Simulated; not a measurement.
Theory: DFT PBE, scalar-relativistic, plane waves, PAW. All cells share a 420 eV cutoff and Γ-centred k meshes spaced about 0.3 Å⁻¹ or finer (0.25 for metals, 2π included). No spin polarisation in the final relaxations.

Each of these unrelaxed guesses is relaxed in cell and atoms within its symmetry. A guess keeps its type if space group and coordination stay and the shape of the cell changes little (axis ratios within about 15 %, angles within 6°); the volume may change.

1. Ga3BAs4

Space group P-4m2 (No. 115). a = 3.770 Å, b = 3.770 Å, c = 10.650 Å, α = 90.00°, β = 90.00°, γ = 90.00°
```
atom  site  symmetry       x       y       z
  Ga    1d      -4m2  0.0000  0.0000  0.5000
  Ga    2f      2mm. 0.5000  0.5000  0.2400
   B    1a      -4m2  0.0000  0.0000  0.0000
  As    2g      2mm. 0.5000  0.0000  0.8950
  As    2g      2mm. 0.0000  0.5000  0.6300
```

2. SrMgTa3Sb

Space group P4mm (No. 99). a = 3.990 Å, b = 3.990 Å, c = 8.147 Å, α = 90.00°, β = 90.00°, γ = 90.00°
```json
{"atom": "Sr", "site": "1b", "symmetry": "4mm", "x": "0.5000", "y": "0.5000", "z": "0.4487"}
{"atom": "Mg", "site": "1b", "symmetry": "4mm", "x": "0.5000", "y": "0.5000", "z": "0.9940"}
{"atom": "Ta", "site": "2c", "symmetry": "2mm.", "x": "0.5000", "y": "0.0000", "z": "0.0974"}
{"atom": "Ta", "site": "1a", "symmetry": "4mm", "x": "0.0000", "y": "0.0000", "z": "0.5185"}
{"atom": "Sb", "site": "1a", "symmetry": "4mm", "x": "0.0000", "y": "0.0000", "z": "0.7438"}
```

Problem. Which guesses survive the relaxation?

Solution. Guess 1 keeps its type.

```csv
guess,kept,start group,end group,V start (Å³/atom),V end,"b/a and c/a, end over start",nearest neighbours start,nearest neighbours end
1,yes,P-4m2,P-4m2,18.9,21.0,"1.00, 1.03","As 4, B 4, Ga 4","As 4, B 4, Ga 4"
2,no,P4mm,P4mm,21.6,27.2,"1.00, 1.12","Mg 4, Sb 1, Sr 4, Ta 1/2","Mg 8, Sb 8, Sr 5, Ta 4/10"
```

Neighbours count within 15 % of an atom's shortest distance; end groups are read at 0.02 Å (0.05 Å in metals).

Spin–orbit coupling, which can matter for Sb and Ta, is left out. Cells relaxed within their symmetry can be saddle points.

In counts of neighbours, a slash parts the counts of unlike sites.

Cost: 4 of the runs behind this (inputs of 6 to 8 atoms; 1 unconverged or failed) lasted 27 s to 2.5 min of wall time each, on one thread of Intel Xeon 6975P-C (Granite Rapids). Launch command: `dft run input.yaml --threads 1 --pin off --max-ram 2560MiB --backend cpu --events-out ev --progress --plain --runs-dir out`. The hosts were shared with other jobs. The program was a development build.
